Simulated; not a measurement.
**Migration: Cu started in the widest void in zincblende SiC, 65 atoms, charge +1**

These are results of DFT, PBEsol, PAW, plane waves, not measurements.

Command:

```sh
dft run in.yaml --threads 8 --pin off --max-ram 118750MiB --runs-dir r --events-out ev --progress --plain --backend cuda --devices 0, --max-vram 170GiB
```

The input less its lattice and atoms:

```yaml
crystal:
  symmetry: { detect: false }
kpoints:
  mp_grid: { grid: [1, 1, 1], shift: [0.25, 0.25, 0.25] }
hamiltonian:
  xc: pbesol
total_charge: 1
scf:
  occupations: { method: fermi_dirac, width: 0.01 }
neb:
  images: 5
  f_tol: 0.06
  max_iterations: 90
  relax_end_points: true
```

First end, relaxed:

```xyz
65
Lattice="8.7137 0.0000 0.0000 0.0000 8.7137 0.0000 0.0000 0.0000 8.7137" Properties=species:S:1:pos:R:3 pbc="T T T"
Si    0.0023    8.7123    0.0045
Si    0.0009    8.7104    4.3526
Si    0.0028    4.3553    0.0211
Si    0.0009    4.3543    4.3373
Si    4.3593    8.7127    0.0211
Si    4.3584    8.7107    4.3373
Si    4.3627    4.3592    0.1211
Si    4.3568    4.3519    4.2362
Si    2.1750    2.1709    0.0057
Si    2.1548    2.1509    4.3317
Si    2.1609    6.5532    0.0202
Si    2.1751    6.5385    4.3518
Si    6.5565    2.1577    0.0197
Si    6.5429    2.1707    4.3515
Si    6.5456    6.5416    0.0087
Si    6.5567    6.5529    4.3382
Si    2.1758    8.7106    2.1777
Si    2.1605    8.7107    6.5351
Si    2.1606    4.3543    2.1777
Si    2.0590    4.3525    6.5335
Si    6.5414    8.7122    2.1791
Si    6.5581    8.7127    6.5361
Si    6.5581    4.3553    2.1797
Si    6.6577    4.3588    6.5394
Si    0.0008    2.1718    2.1775
Si    0.0009    2.1564    6.5351
Si    0.0024    6.5375    2.1793
Si    0.0028    6.5540    6.5361
Si    4.3584    2.1565    2.1777
Si    4.3565    2.0557    6.5328
Si    4.3593    6.5540    2.1797
Si    4.3630    6.6544    6.5401
C     1.0919    1.0878    1.0928
C     1.0861    1.0820    5.4454
C     1.0887    5.4496    1.0964
C     1.0707    5.4606    5.4329
C     5.4535    1.0848    1.0962
C     5.4648    1.0665    5.4329
C     5.4676    5.4635    1.1160
C     5.4971    5.4918    5.4134
C     3.2574    3.2533    1.1116
C     3.2223    3.2167    5.3981
C     3.2688    7.6286    1.0958
C     3.2574    7.6444    5.4342
C     7.6326    3.2649    1.0956
C     7.6486    3.2533    5.4341
C     7.6311    7.6270    1.0941
C     7.6326    7.6285    5.4456
C     3.2685    1.0821    3.2629
C     3.2563    1.0666    7.6413
C     3.2563    5.4605    3.2475
C     3.2364    5.4930    7.6743
C     7.6299    1.0877    3.2685
C     7.6331    1.0849    7.6303
C     7.6332    5.4496    3.2657
C     7.6529    5.4633    7.6441
C     1.0861    3.2646    3.2629
C     1.0706    3.2520    7.6415
C     1.0919    7.6256    3.2687
C     1.0887    7.6293    7.6304
C     5.4649    3.2519    3.2472
C     5.4964    3.2327    7.6724
C     5.4535    7.6292    3.2655
C     5.4677    7.6490    7.6444
Cu    4.3497    4.3490    6.5285
```

The last end differs by the jump below and was relaxed too.

Atom 65 (Cu) jumps. The converged band:

| image | path length (Å) | energy (eV) | x of the mover (Å) | y (Å) | z (Å) |
| --- | --- | --- | --- | --- | --- |
| 0 | 0.00 | 0.000 | 4.350 | 4.349 | 6.529 |
| 1 | 0.38 | 0.295 | 4.532 | 4.528 | 6.709 |
| 2 | 0.77 | 0.956 | 4.738 | 4.735 | 6.915 |
| 3 | 1.15 | 1.565 | 4.953 | 4.949 | 7.130 |
| 4 | 1.53 | 1.779 | 5.165 | 5.161 | 7.342 |
| 5 | 1.85 | 1.726 | 5.327 | 5.323 | 7.504 |
| 6 | 2.17 | 1.651 | 5.467 | 5.463 | 7.644 |

Highest image (4):

```xyz
65
Lattice="8.7137 0.0000 0.0000 0.0000 8.7137 0.0000 0.0000 0.0000 8.7137" Properties=species:S:1:pos:R:3 pbc="T T T"
Si    8.7100    8.7061    8.7104
Si    0.0018    8.7115    4.3498
Si    0.0197    4.3472    0.0137
Si    0.0290    4.3559    4.3267
Si    4.3512    0.0157    0.0137
Si    4.3599    0.0251    4.3267
Si    4.2612    4.2572    0.2213
Si    4.3588    4.3548    4.3484
Si    2.1489    2.1449    8.7090
Si    2.1864    2.1824    4.3632
Si    2.1713    6.5526    0.0196
Si    2.1489    6.5282    4.3257
Si    6.5565    2.1674    0.0196
Si    6.5322    2.1449    4.3257
Si    6.5475    6.5435    0.0106
Si    6.5565    6.5525    4.3481
Si    2.1730    8.7115    2.1786
Si    2.1499    0.0251    6.5367
Si    2.1499    4.3559    2.2059
Si    2.1716    4.3548    6.5356
Si    6.5336    8.7061    2.1731
Si    6.5506    0.0157    6.5280
Si    6.5506    4.3472    2.1965
Si    6.7581    4.2572    6.4380
Si    0.0018    2.1690    2.1786
Si    0.0290    2.1459    6.5367
Si    8.7100    6.5296    2.1731
Si    0.0197    6.5466    6.5280
Si    4.3599    2.1459    2.2059
Si    4.3588    2.1676    6.5356
Si    4.3512    6.5466    2.1965
Si    4.2612    6.7542    6.4380
C     1.0774    1.0734    1.0916
C     1.0942    1.0902    5.4374
C     1.0945    5.4473    1.0990
C     1.0916    5.4447    5.4404
C     5.4513    1.0906    1.0990
C     5.4486    1.0876    5.4404
C     5.4419    5.4379    1.1353
C     5.4693    5.4652    5.3927
C     3.1930    3.1890    1.1652
C     3.2803    3.2763    5.4571
C     3.2745    7.6329    1.1000
C     3.1929    7.6981    5.3697
C     7.6369    3.2705    1.1000
C     7.7021    3.1890    5.3698
C     7.6228    7.6188    1.0859
C     7.6369    7.6329    5.4513
C     3.2606    1.0902    3.2710
C     3.2636    1.0876    7.6254
C     3.2636    5.4447    3.2684
C     3.2159    5.4653    7.6461
C     7.6285    1.0734    3.2542
C     7.6360    1.0906    7.6281
C     7.6360    5.4473    3.2713
C     7.6722    5.4379    7.6186
C     1.0942    3.2566    3.2710
C     1.0916    3.2596    7.6254
C     1.0774    7.6245    3.2542
C     1.0945    7.6320    7.6281
C     5.4486    3.2596    3.2684
C     5.4693    3.2119    7.6460
C     5.4513    7.6320    3.2714
C     5.4419    7.6683    7.6187
Cu    5.1652    5.1613    7.3420
```

Q: What are the barriers forward and back?

A: 1.779 eV forward and 0.128 eV back, at the single k point (¼, ¼, ¼) without its symmetry partners and without charge corrections. The two differ because the ends are different sites or relaxed into different distortions; from the lower end the barrier is the larger one. The one k point singles out an axis, so the ends can be distorted along it and jumps that symmetry makes equal can differ. The highest image climbed; that it is a first-order saddle isn't proved.

Time: 16 s of wall time on one NVIDIA GB200 with 8 processor threads, on a host shared with other runs; peak host memory 2.1 GiB.
